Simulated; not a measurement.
Theory: DFT PBE, scalar-relativistic, plane waves, PAW. Settings: cutoff 420 eV, Γ-centred meshes spaced at most about 0.3 Å⁻¹, and about 0.25 Å⁻¹ or finer for metals (2π included), Gaussian smearing. No spin polarisation.

Each guess is relaxed in cell and atoms at zero pressure, on a coarse mesh first where it starts far from rest and then on a converged one. The steps can't lower the symmetry of the start, but it can rise. Energies are static (0 K, no zero-point motion).

Two unrelaxed guesses for BeSeS₃:

A.

```yaml
crystal:
  lattice:
    - [3.11385, 1.79778, 2.69969]
    - [-3.11385, 1.79778, 2.69969]
    - [0.00000, -3.59557, 2.69969]
  atoms:
    - { symbol: Be, position: [0.00183, 0.00183, 0.00183] }
    - { symbol: Se, position: [0.47343, 0.47343, 0.47343] }
    - { symbol: S, position: [0.10317, 0.52877, 0.52877] }
    - { symbol: S, position: [0.52877, 0.52877, 0.10317] }
    - { symbol: S, position: [0.52877, 0.10317, 0.52877] }
```

B.

```yaml
crystal:
  lattice:
    - [3.20760, 1.85191, 2.64647]
    - [-3.20760, 1.85191, 2.64647]
    - [0.00000, -3.70382, 2.64647]
  atoms:
    - { symbol: Be, position: [0.50000, 0.50000, 0.50000] }
    - { symbol: Se, position: [0.00000, 0.00000, 0.00000] }
    - { symbol: S, position: [0.00000, 0.50000, 0.50000] }
    - { symbol: S, position: [0.50000, 0.00000, 0.50000] }
    - { symbol: S, position: [0.50000, 0.50000, 0.00000] }
```

Question: Do they relax into the same structure? If not, which is lower?

Answer: No. A ends lower, by 0.35 eV/atom. A: R3m at 18.1 Å³/atom → R3m at 29.2 Å³/atom; B: R-3m at 18.9 Å³/atom → Pm-3m (cubic perovskite type) at 16.3 Å³/atom. Counting S atoms around Be and Se (those within 1.25 times the shortest such distance or 1.15 times the sum of covalent radii; the shortest distance is added where it is long for a bond), the end of A has Be 3, Se 3 and the end of B has Be 6, Se 12 from 3.1 Å. End of A. Conventional cell: a = 6.599 Å, c = 11.595 Å. Be has 3 S at 2.05 Å; Se is surrounded by 3 S at 2.24 Å; S has 1 Be at 2.05 Å and 1 Se at 2.24 Å. End of B. Conventional cell: a = 4.333 Å. Be is surrounded by 6 S at 2.17 Å; Se is surrounded by 12 S at 3.06 Å; S has 2 Be at 2.17 Å, 4 Se at 3.06 Å and 8 S at 3.06 Å.

Ends held by symmetry can be saddle points. Neither end is the lowest form computed: that has space group Amm2 (No. 38) and lies 28 meV/atom below the better end. Even the lowest of the cells shown lies +0.13 eV/atom against the elements. No dispersion correction is applied, so the spacing and binding between layers, chains or molecules are poorly described (R3m), and this can change margins and order among such cells. Some structure types and database cells were kept out of the candidates from the start, so a known form may be missing.
